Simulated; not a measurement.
# Cost of a DFT run on InP₃

```yaml
crystal:
  lattice:
    - [3.7244993001, 2.1503406735, 3.19615]
    - [-3.7244993001, 2.1503406735, 3.19615]
    - [0.0, -4.300681347, 3.19615]
  atoms:
    - { symbol: In, position: [0.2740975717, 0.2740975717, 0.2740975717] }
    - { symbol: In, position: [0.7259024283, 0.7259024283, 0.7259024283] }
    - { symbol: P, position: [0.7953452762, 0.241837537, 0.7953452762] }
    - { symbol: P, position: [0.7953452762, 0.7953452762, 0.241837537] }
    - { symbol: P, position: [0.241837537, 0.7953452762, 0.7953452762] }
    - { symbol: P, position: [0.2046547238, 0.758162463, 0.2046547238] }
    - { symbol: P, position: [0.758162463, 0.2046547238, 0.2046547238] }
    - { symbol: P, position: [0.2046547238, 0.2046547238, 0.758162463] }
kpoints:
  mp_grid: { grid: [9, 9, 9] }
scf:
  occupations: { method: fermi_dirac, width: 0.05 }
hamiltonian:
  xc: pbe
  pseudopotentials: { kind: paw }
output:
  forces: true
  stress: true
  populations: true
  efg: { quadrupole_moments_barn: { In: 0.772 }, contact_densities: true }
relax:
  f_tol: 0.02
  max_steps: 60
```

```sh
dft run input.yaml --threads 1 --pin off --max-ram 3072MiB --backend cpu --events-out ev --progress --plain --runs-dir out
```

It runs on 1 thread of Intel Xeon Platinum 8488C (Sapphire Rapids) (x86_64; 16 cores open to the job, memory cap 3.0 GiB, no GPU), a shared host with a load of 0.3 a core.

Q: Estimate the wall time and the peak memory.

A: About 74 s of wall time (68 s of CPU time) and 0.74 GiB. The run holds 56 valence electrons in 36 bands, about 2987 plane waves a k-point and 85 irreducible k-points, and took 21 SCF iterations, over 5 ionic steps. Times on a shared host vary by tens of per cent.
